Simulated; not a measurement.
The elements of this relaxed trial crystal are hidden behind letters.

```
lattice vectors (Å)
   2.8042    1.6190    3.1904
  -2.8042    1.6190    3.1904
   0.0000   -3.2380    3.1904
fractional positions
X 0.0000 0.0000 0.0000
Z 0.3435 0.3435 0.3435
Z 0.6565 0.6565 0.6565
```

Method: DFT PBE, scalar-relativistic, plane waves, PAW. Cutoff 420 eV, Γ-centred 12×12×12 mesh (3-atom cell), Gaussian smearing of 0.10 eV, no spin polarisation.

| Quantity | Value |
| --- | --- |
| Space group | R-3m (No. 166) |
| Conventional cell | a = 5.608 Å, c = 9.571 Å |
| Volume per atom | 28.97 Å³ |
| Density | 10.32 g/cm³ |
| Energy over the elements | −0.46 eV/atom |
| Gap on the 12×12×12 mesh of the 3-atom cell | 0 eV (a metal) |

Energies are uncorrected and count from the elements' standard states at the same level.

Question: X is a lanthanide and Z is a d-block element of period 6. Which elements are they?

Answer: X = La, Z = Hg, so the formula is LaHg2. Density times volume gives a mean mass of 10.32 × 28.97/1.6605 = 180.0 u per atom, and this set has 180.0 u. La is surrounded by 8 Hg at 3.24–3.29 Å, 6 Hg at 4.48 Å and 6 La at 4.55 Å; Hg has 1 Hg at 3.00 Å, 4 La at 3.24–3.29 Å and 3 Hg at 3.24 Å. Other sets within the hints have nearly the same mass, so mass alone doesn't settle it; this one was computed.

These runs have no spin–orbit coupling, which can matter for Hg. A later test with randomly moved atoms came back to the same energy, though modes that don't fit the test's cell weren't probed. Another cell of the same search, in P6/mmm, lies 49 meV/atom lower, so this cell isn't the stable form at this level.

Run times: 3 of the runs behind this (PBE cell relaxation; inputs of 3 atoms) took 9 to 32 s of wall time each, on one thread of AMD EPYC 9R45 (Zen 5). Launch command: `dft run input.yaml --threads 1 --pin off --max-ram 2560MiB --backend cpu --events-out ev --progress --plain --runs-dir out`. The hosts were shared with other jobs. The program was a development build.
